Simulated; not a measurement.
# Au: pressure and energy less free atoms against volume per atom

All results are calculated. Periodic Kohn-Sham DFT of a crystal at fixed atoms; pressure and stress are positive in compression; the energy is the free energy less that of spherical unpolarised free atoms; site moments are those in the method's own spheres, positive along +z.

Cell of the first row (space group P6_3/mmc, No. 194):
```
cell vectors (Å)
   2.8719     0.0000     0.0000
  -1.4359     2.4871     0.0000
   0.0000     0.0000     4.8373
atoms (fractions of the cell vectors)
Au  0.33333  0.66667  0.25000
Au  0.66667  0.33333  0.75000
```

Settings of every row: method all-electron LAPW; functional PBE; relativity scalar; k mesh 15x15x8; filling fermi-dirac; smearing width 0.05 eV; basis error target 0.5 meV/atom; nucleus gaussian.

Atom start moment: 0 on all atoms.

Limits: no spin-orbit coupling on heavy atoms; the cell comes from a prototype or a list of computed structures and needn't be the stable phase.

```
row  volume per atom (Å³)  pressure (GPa)  energy less free atoms (eV/atom)
  1                17.276            6.39                           -3.2095
  2                17.636           2.956                           -3.2199
  3                17.996           -0.04                           -3.2231
  4                18.356               ?                                 ?
  5                18.716          -4.919                           -3.2114
```

Question: what pressure and energy less free atoms should row 4 give?

Worked fit of pressure. Take u = (V_r/V)^(2/3) − 1 with V_r = 17.816 Å³ an atom, which is twice the finite (Eulerian) strain; such expansions in the strain, on which the Birch-Murnaghan equation of state is built, carry the rest volume and the bulk modulus. The shown rows have u = 0.02073, 0.00679, -0.00668, -0.03232. Least squares give pressure = 1.4081 + 222.861 × u + 838.87 × u² GPa; a straight line predicts inner rows, each left out in turn, worse (root mean square 0.37 against 0.0082 GPa). The rows lie off it by 0.002, -0.004, 0.003, -0.001. The pressure vanishes at u = -0.0065, or V = 17.99 Å³ an atom, and there the bulk modulus at fixed shape and fractions is B = −V dP/dV = (2/3)(1 + u) dP/du = 140 GPa. Letting shape and atoms relax would as a rule lower it, by much in layered, chain or molecular crystals. The withheld row has u = -0.01971, so the fit gives 1.4081 + 222.861 × (-0.01971) + 838.87 × (-0.01971)² = -2.659 GPa.

The calculation gave -2.65 GPa. The fit lies 0.009 GPa (0.08 % of the column's range) below it; its largest miss of a shown row is 0.004 GPa.

Worked fit of energy less free atoms. Take u = (V_r/V)^(2/3) − 1 with V_r = 17.816 Å³ an atom, which is twice the finite (Eulerian) strain; such expansions in the strain, on which the Birch-Murnaghan equation of state is built, carry the rest volume and the bulk modulus. The shown rows have u = 0.02073, 0.00679, -0.00668, -0.03232. Least squares give energy less free atoms = −3.22232 + 0.244 × u + 18.016 × u² eV/atom; a straight line predicts inner rows, each left out in turn, worse (root mean square 0.0079 against 0.00013 eV/atom). The rows lie off it by 0.0000, -0.0001, 0.0000, 0.0000. Its lowest point lies at u = -0.0068, or V = 18 Å³ an atom, and the curvature there gives the bulk modulus at fixed shape and fractions, B = (4/9)(1 + u)² E″(u)/V = 141 GPa. Letting shape and atoms relax would as a rule lower it, by much in layered, chain or molecular crystals. The withheld row has u = -0.01971, so the fit gives −3.22232 + 0.244 × (-0.01971) + 18.016 × (-0.01971)² = -3.2201 eV/atom.

The calculation gave -3.22 eV/atom. The fit lies 0.0001 eV/atom (0.74 % of the column's range) below it, one unit of the last digit.

Run times: 5 timed runs behind this (inputs of 2 atoms) took 66 to 96 s of wall time each (median 83 s), on one thread of Intel Xeon Platinum 8259CL (Skylake/Cascade Lake). Launch command: `dft run input.yaml --threads 1 --pin off --max-ram 2048MiB --backend cpu --events-out ev --progress --plain --runs-dir out`. The hosts were shared, so the times are rough. The program was a development build.
